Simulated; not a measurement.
Polymorphs and borrowed structures of Mg3ZnS4

Mg3ZnS4 was placed in 7 structures, borrowed from other compounds or built from prototypes, and relaxed with PBEsol and then r2SCAN+rVV10, symmetry kept. Energies are static, from a final single point; gaps are the least over its mesh and special points. All cells are spin-unpolarised, without nuclear motion, and some may be hypothetical.

```csv
start,ends in,volume (Å³/atom),"energy, r2SCAN+rVV10 (meV/atom)","gap, r2SCAN+rVV10 (eV)",shaken (PBEsol)
Li3TaO4 type (No. 139),I4/mmm,17.13,25,1.46,returns (8 atoms)
Sr3PbS4 type (No. 47),Pmmm,17.12,26,1.65,returns (8 atoms)
Na3PSe4 type (No. 217),I-43m,17.22,349,2.46,falls 258 meV
Ca3CdO4 type (No. 123),P4/mmm,17.12,24,1.54,returns (8 atoms)
Li3VS4 type (No. 215),P-43m,24.59,152,3.81,returns (8 atoms)
Li3SbS4 type (No. 121),I-42m,21.70,0,3.70,returns (8 atoms)
Mg3NiO4 type (No. 221),Pm-3m,17.11,25,0.60,returns (8 atoms)
```
Energies count from the lowest cell; the last column tells what a randomly displaced small cell does when relaxed without symmetry, which tests only the distortions that fit it.

Of the symmetric cells the lowest is the one started from Li3SbS4 type (No. 121), which ends in I-42m (No. 121), 24 meV an atom below the next (Ca3CdO4 type (No. 123)). With PBEsol some shaken cells land within 15 meV an atom of the lowest symmetric one. Other structures, not tried here, could lie lower.

The cells shaken are PBEsol's, whose volumes can differ from those tabled by ten per cent. The falls are PBEsol's, in meV an atom on the shaken cell's own mesh; a cell that falls isn't a minimum, and its place in the table may change once it distorts.

The cells in order of energy (the first three):
- Li3SbS4 type (No. 121): I-42m, 21.70 Å³ an atom. Mg has 4 S at 2.45 Å; Mg has 4 S at 2.44 Å; Zn has 4 S at 2.35 Å; S has 1 Zn at 2.35 Å and 3 Mg at 2.44–2.45 Å.
- Ca3CdO4 type (No. 123): P4/mmm, 17.12 Å³ an atom. Mg has 6 S at 2.55–2.60 Å; Mg has 6 S at 2.58–2.62 Å; Zn has 6 S at 2.53–2.58 Å; S has 1 Zn at 2.53 Å and 5 Mg at 2.58–2.62 Å; S has 2 Mg at 2.55 Å and 4 Zn at 2.58 Å; S has 6 Mg at 2.58–2.60 Å.
- Mg3NiO4 type (No. 221): Pm-3m, 17.11 Å³ an atom. Mg is surrounded by 6 S at 2.58 Å; Zn is surrounded by 6 S at 2.58 Å; S is surrounded by 6 Mg at 2.58 Å; S is surrounded by 4 Mg at 2.58 Å and 2 Zn at 2.58 Å.

The lowest symmetric cell:
```yaml
crystal:
  lattice:
    - [-2.79090, 2.79090, 5.57075]
    - [2.79090, -2.79090, 5.57075]
    - [2.79090, 2.79090, -5.57075]
  atoms:
    - { symbol: Mg, position: [0.50000, 0.50000, 0.00000] }
    - { symbol: Mg, position: [0.75000, 0.25000, 0.50000] }
    - { symbol: Mg, position: [0.25000, 0.75000, 0.50000] }
    - { symbol: Zn, position: [0.00000, 0.00000, 0.00000] }
    - { symbol: S, position: [0.63579, 0.12043, 0.00000] }
    - { symbol: S, position: [0.12043, 0.63579, 0.00000] }
    - { symbol: S, position: [0.36421, 0.36421, 0.48463] }
    - { symbol: S, position: [0.87957, 0.87957, 0.51537] }
```

Wall times with 8 atoms in the input: r2SCAN+rVV10 single point (7 runs), 7.7 to 40 s each; r2SCAN+rVV10 relaxation (7 runs), 15 to 65 s each; PBEsol relaxation (14 runs), 7 to 92 s each. They ran on 4 threads of Arm Neoverse V1 or Arm Neoverse V2. Launch command: `dft run input.yaml --threads 4 --pin off --max-ram 4608MiB --backend cpu --events-out ev --progress --plain --runs-dir out`. This isn't a like-for-like benchmark. The hosts were shared, and the program was a development build.
